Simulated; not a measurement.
An input:

```yaml
crystal:
  lattice:
    - [2.6993852416, 0.0, 0.0]
    - [-1.3496926208, 2.3377361938, 0.0]
    - [0.0, 0.0, 8.928888317]
  atoms:
    - { symbol: Ag, position: [0.3333333333, 0.6666666667, 0.25] }
    - { symbol: Ag, position: [0.6666666667, 0.3333333333, 0.75] }
    - { symbol: Ag, position: [1.0, 0.0, 0.0] }
    - { symbol: Ag, position: [1.0, 0.0, 0.5] }
hamiltonian:
  xc: lda
  pseudopotentials:
    kind: paw
    paw:
      Ag: "pseudopotentials/Ag.paw"
basis:
  ecutwfc: 420
  fft_grid_basis: typed
kpoints:
  mp_grid: { grid: [14, 14, 4], shift: [0, 0, 0] }
magnetization:
  spin_polarized: false
scf:
  occupations: { method: fermi_dirac, width: 0.1 }
  lower_state_search: "off"
output:
  stress: true
```

Output

```
Warning: the record states the generating functional pbe (its physics header spells it `PBE`), which answers neither for hamiltonian.xc's functional nor for the lda family's — results may be inconsistent (PPs are generated against a specific XC)
Engine: dft, x86_64-unknown-linux-gnu
Pseudopotentials: kind: paw
Pseudopotential: Ag, paw, valence charge 19, recommended cutoff 420 eV (normal) 
Functional definition: SPW92
  exchange = slater_x
  correlation = pw_c
Crystal: 4 atoms, lattice volume = 56.345 Å³
Basis set: ecut = 420 eV, 1091 PW (Γ)
Bands: 43, of which v1, the nominal top of the filled ones, is band 38 counted from 1 (37 counted from 0)
Symmetry: 24 space group operations
Space group: P63/mmc (ITA 194), of the structure as read, at distance tolerance 3.8e-5 Å
k-points: 72 of 784
Non-local potential: Ag, projectors of the file, l = 0: 3, l = 1: 2, l = 2: 2, l = 3: 1
PAW form: soft (Blöchl's): semilocal exchange-correlation on the pseudo side does not see the compensation charge
PAW frozen core: Ag, regenerated for the run's functional, and the local potential with it (the file was generated under x = pbe(κ = 0.804, μ = 0.2195149727645171), c = pbe(β = 0.06672455060314922))
PAW one-centre angular grid: Ag, 590 points (default); XC on 64 Gauss nodes
Initial density: superposition of atomic densities (neutral atoms: chi_scale 0, normalization atom), corrected by the library's trained network
Initial wavefunctions: pseudopotential atomic-orbital guess
Functional: x = slater, c = lda
SCF iter   1: F=—  HF=-29832.096327 eV  |F-HF|=—  |Δ(HF+E_count)|=         —  Δρ=1.50e-2  dr2=9.94e-2  ethr=1.77e-3  ⟨swp⟩=5.4  Hψ=9470  notcnv=0
SCF iter   2: F=—  HF=-29832.067696 eV  |F-HF|=—  |Δ(HF+E_count)|=   2.86e-2  Δρ=5.00e-3  dr2=8.41e-3  ethr=1.31e-4  ⟨swp⟩=2.2  Hψ=5422  notcnv=0  defer=3
SCF iter   3: F=—  HF=-29832.065019 eV  |F-HF|=—  |Δ(HF+E_count)|=   2.68e-3  Δρ=1.76e-3  dr2=5.34e-4  ethr=1.11e-5  ⟨swp⟩=2.0  Hψ=4226  notcnv=0  defer=3
SCF iter   4: F=—  HF=-29832.064920 eV  |F-HF|=—  |Δ(HF+E_count)|=   9.88e-5  Δρ=1.31e-4  dr2=7.20e-6  ethr=7.02e-7  ⟨swp⟩=2.1  Hψ=5127  notcnv=0  defer=3
SCF iter   5: F=—  HF=-29832.064938 eV  |F-HF|=—  |Δ(HF+E_count)|=   1.83e-5  Δρ=3.70e-5  dr2=1.74e-6  ethr=9.47e-9  ⟨swp⟩=2.2  Hψ=5408  notcnv=0  defer=3
SCF iter   6: F=—  HF=-29832.064938 eV  |F-HF|=—  |Δ(HF+E_count)|=   3.52e-7  Δρ=1.77e-5  dr2=3.24e-7  ethr=2.29e-9  ⟨swp⟩=2.4  Hψ=4560  notcnv=0  defer=3
SCF iter   7: F=-29832.064938 eV  HF=-29832.064938 eV  |F-HF|=1.34e-8  |Δ(HF+E_count)|=   1.14e-7  Δρ=4.05e-6  dr2=1.64e-8  ethr=1.32e-10  ⟨swp⟩=4.0  Hψ=10405  notcnv=0
SCF 1 converged in 7 iterations: F = -29832.064938 eV  dr2 = 1.64e-8
SCF converged after 7 iterations
Free energy (F): -29832.064938 eV
Harris-Foulkes:  -29832.064938 eV  (|F-HF|=1.34e-8)
Internal energy: -29832.028331 eV  (E = F + TS)
E sigma→0 (E₀):  -29832.046634 eV
Entropy (-TS):   -0.036607 eV (-9.152 meV/atom)
Fermi energy:    21.765979 eV
--- Per-component energies (eV) ---
  E_band       = -642.728067
  E_kinetic    = 2125.005125
  E_local      = -7582.978664  (includes V_loc(G=0)·N_el)
  E_nonlocal   = 343.353282
  E_hartree    = 3535.696317
  E_xc         = -743.225133
  E_vxc        = -949.566328  (∫ρ·V_xc dr)
  E_paw        = -15079.697859  (= ΣΔE_a)
  E_vpaw       = -1649.934898  (= ΣTr[D̂ρ^β])
  E_aug_tail   = 0.001041  (compensation charges beyond the density's cutoff)
  E_ewald      = -12433.081671
  E_core_change = 2.899230  (= ΣΔE_core)
  E_smearing   = -0.036607  (= −TS)
  E_closure    = -0.000000  (closes the sum)
  Σ components = -29832.064938   (vs F -29832.064938, Δ=0.00e0)
--- Stress (GPa, compression-positive) ---
       26.592667       0.000000       0.000000
        0.000000      26.592667       0.000000
        0.000000       0.000000      23.867008
  P = ⅓ Tr σ = 25.6841 GPa (256.841 kbar)
```

Time and hardware: the run behind this (4 atoms in its input) took 1.7 s (wall time) on 2 threads (processor not recorded). The program was a development build.
